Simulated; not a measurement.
A sheet of Hf2NF2 under strain

A free-standing layer, 5 atoms in a cell of 3.085 × 3.085 Å at 120° (terminated MXene, hcp type), 5.55 Å between its outer nuclei, built from a prototype, its stability not tested in these runs. The program: PBE+D3(BJ), PAW, 420 eV, 15×15×1 mesh. It is strained by x per cent equally along both axes, atoms relaxed; y is the tensile stress along x per length. The small cell can't ripple, as a free sheet would under compression.

```tsv
x (%)	y (N/m)	vacuum level over E_F (eV)
-4.0	-14.67	4.24
-2.0	-6.70	4.10
0.0	-0.01	3.97
2.0	5.58	3.86
4.0	10.05	3.75
7.0	?	?
```

**Question.** Fit y = c1 x + c2 x² to the other rows, give the stiffness, and predict the missing row.

**Answer.** Least squares on the rows shown. y = 3.086 x − 0.1441 x². The stiffness C11 + C12 is 100 c1 = 309 N/m, and the parabola would peak at x = 11 %, far outside the rows, so that is no strength. At x = 7.0 the fit asked for gives 14.54 N/m. The run gave 13.34 N/m, so the fit is 1.20 N/m too high, 4.3 % of the span of the series, against an rms of 0.03 N/m on the fitted rows. The row lies outside the fitted range. With a term in x³ added, a fit to the same known rows predicts 14.95 N/m, further off still.

In the withheld run the vacuum level lies 3.63 eV over E_F. Spin polarisation was left out, and a magnetic state may lie lower. Spin–orbit coupling is left out, which can shift energies with elements as heavy as these.

Wall times with 5 atoms in the input, where recorded: PBE+D3(BJ) relaxation (5 runs), 84 s to 2.6 min each; PBE+D3(BJ) cell relaxation, 96 s. They ran on one thread (processor not recorded). Each time covers all that its run computed. The program was a development build.
